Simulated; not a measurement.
**GdCl₃ (ReO3-type structure)**

Level of theory: DFT, PBE+U (U_eff = 6 eV on Gd 4f), scalar-relativistic, collinear spin; plane waves to 420 eV with PAW datasets, Γ-centred 4×4×4 mesh, 0.05 eV Gaussian smearing; PAW files: the program's generated set soft_2.

```xyz
4
Lattice="5.3650 0.0000 0.0000 0.0000 5.3650 0.0000 0.0000 0.0000 5.3650" Properties=species:S:1:pos:R:3 pbc="T T T"
Gd    0.0000    0.0000    0.0000
Cl    2.6825    0.0000    0.0000
Cl    0.0000    0.0000    2.6825
Cl    0.0000    2.6825    0.0000
```

This is a trial structure; measured cells of the compound in the Crystallography Open Database are in space group P63/m. The ideal cubic cell shuts out tilts of the octahedra, which such structures often take.

Starting moments: Gd 7.7 μB on each such atom, all parallel.

The open shells were started in several ways at this geometry:
- carried from the relaxation
- from atoms, symmetry kept, no search for lower states
- from atoms, default search
- from atoms, wider search

Problem. Do they end in different states?

Solution. No. All 4 end within 0.5 meV/atom, with a gap of 3.80 eV, spin moments Gd 6.96 μB and occupations Gd1 up: 1.00 1.00 1.00 1.00 1.00 1.00 1.00; Gd1 down: 0.00 0.00 0.00 0.00 0.01 0.01 0.01.

Scalar-relativistic only: spin–orbit splittings of the heavy atoms' levels are missing. Site moments are of spin, integrated over atomic spheres.

Run times: 5 of the runs behind this (inputs of 4 atoms) took 2.6 to 28 s of wall time each (median 4.7 s), on 2 threads of Arm Neoverse V2. Launch command: `dft run input.yaml --threads 2 --pin off --max-ram 2662MiB --backend cpu --events-out ev --progress --plain --runs-dir out`. The hosts were shared with other jobs. The program was a development build.
